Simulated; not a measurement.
Molecular dynamics on a 2×2×2 supercell (16 atoms) of GaAs (rocksalt), relaxed with r2SCAN. Forces come from PBEsol: a Langevin thermostat at fixed volume, 800 K, steps of 1.5 fs. Spin polarisation is off, nuclei are classical, and the run is far too short for thermal averages. The structure comes from a prototype and may be hypothetical.

```yaml
crystal:
  lattice:
    - [0.0, 5.3290494346, 5.3290494346]
    - [5.3290494346, 0.0, 5.3290494346]
    - [5.3290494346, 5.3290494346, 0.0]
  atoms:
    - { symbol: Ga, position: [0.0, 0.0, 0.0] }
    - { symbol: As, position: [0.25, 0.25, 0.25] }
    - { symbol: Ga, position: [0.0, 0.0, 0.5] }
    - { symbol: As, position: [0.25, 0.25, 0.75] }
    - { symbol: Ga, position: [0.0, 0.5, 0.0] }
    - { symbol: As, position: [0.25, 0.75, 0.25] }
    - { symbol: Ga, position: [0.0, 0.5, 0.5] }
    - { symbol: As, position: [0.25, 0.75, 0.75] }
    - { symbol: Ga, position: [0.5, 0.0, 0.0] }
    - { symbol: As, position: [0.75, 0.25, 0.25] }
    - { symbol: Ga, position: [0.5, 0.0, 0.5] }
    - { symbol: As, position: [0.75, 0.25, 0.75] }
    - { symbol: Ga, position: [0.5, 0.5, 0.0] }
    - { symbol: As, position: [0.75, 0.75, 0.25] }
    - { symbol: Ga, position: [0.5, 0.5, 0.5] }
    - { symbol: As, position: [0.75, 0.75, 0.75] }
kpoints:
  mp_grid: { grid: [2, 2, 2] }
hamiltonian:
  xc: pbesol
scf:
  occupations: { method: fermi_dirac, width: 0.069 }
md:
  ensemble: nvt_langevin
  temperature: 800
  timestep: 1.5
  n_steps: 30
  initial_velocities: maxwell_boltzmann
  seed: 6841
```

Command: `dft run input.yaml --threads 4 --pin off --max-ram 3686MiB --backend cpu --events-out ev --progress --plain --runs-dir out`. It took 3.9 min on 4 threads of Arm Neoverse N1, on a shared host, load about 0.7 per core; peak host memory 1.4 GiB.

```csv
step,t (fs),T (K),free energy F from step 0 (meV/atom),kinetic energy (meV/atom),largest force (eV/Å)
0,0,750,0.0,96.9,0.00
1,1.5,745,-0.1,96.3,0.14
2,3,693,-0.6,89.6,0.27
3,4.5,702,-1.3,90.8,0.38
4,6,736,-2.2,95.2,0.47
5,7.5,844,-3.4,109.1,0.54
6,9,822,-4.7,106.3,0.59
7,10.5,877,-6.1,113.4,0.63
8,12,954,-7.4,123.3,0.65
9,13.5,1006,-8.7,130.0,0.65
10,15,1022,-9.9,132.1,0.64
11,16.5,1047,-11.0,135.4,0.62
12,18,1054,-11.7,136.3,0.60
13,19.5,1031,-12.2,133.3,0.57
14,21,1025,-12.5,132.5,0.54
15,22.5,1047,-12.6,135.4,0.50
16,24,1117,-12.5,144.4,0.56
17,25.5,1147,-12.2,148.2,0.63
18,27,1221,-11.5,157.9,0.70
19,28.5,1199,-10.5,155.0,0.79
20,30,1122,-9.3,145.0,0.87
21,31.5,1174,-7.9,151.7,0.95
22,33,1152,-6.1,148.8,1.03
23,34.5,1123,-4.2,145.1,1.10
24,36,1145,-2.1,148.1,1.17
25,37.5,1133,0.4,146.4,1.24
26,39,1146,3.2,148.1,1.30
27,40.5,1132,6.3,146.3,1.38
28,42,1061,9.6,137.1,1.45
29,43.5,1012,13.1,130.8,1.50
30,45,991,16.7,128.1,1.60
```

The temperature starts at 750 K, is lowest at step 2 (693 K, 3 fs) and ends at 991 K. By the last step the atoms have moved 0.25 Å in the root mean square, the drift of the whole cell taken out, 0.42 Å at most.

Positions (Å) and forces (eV/Å) at step 30:
```
Ga  -0.169   0.156  -0.042     0.898  -0.006   0.084
As   2.580   2.798   2.527    -0.323  -0.830  -0.466
Ga   2.818   2.604  -0.121    -0.134  -0.019   0.690
As   5.355   5.023   2.814    -0.032   0.898  -0.639
Ga   2.952   0.228   2.562    -1.236  -0.185   0.172
As   5.228   2.780   5.450    -0.193   0.099  -0.103
Ga   5.091   2.682   2.470     0.664  -0.953   0.068
As   8.013   5.439   5.018    -0.003  -0.268  -0.094
Ga   0.083   2.641   2.583    -0.666  -0.217   0.565
As   2.550   5.348   5.501    -0.646  -0.187  -0.386
Ga   2.619   5.199   2.775     0.108   1.057   0.103
As   5.440   7.585   5.323    -0.100   1.289  -0.157
Ga   2.705   2.611   5.301     0.002   0.645   0.168
As   5.261   5.248   7.896     1.541   0.173   0.018
Ga   5.428   5.299   5.212    -0.072  -1.534   0.463
As   7.974   8.172   8.151     0.192   0.037  -0.487
```

Overlapping bands make a metal at that level, for which these meshes are coarse; small forces, stresses and energy differences are uncertain. A small overlap in a semilocal functional can be an artefact that a hybrid or GW lifts.
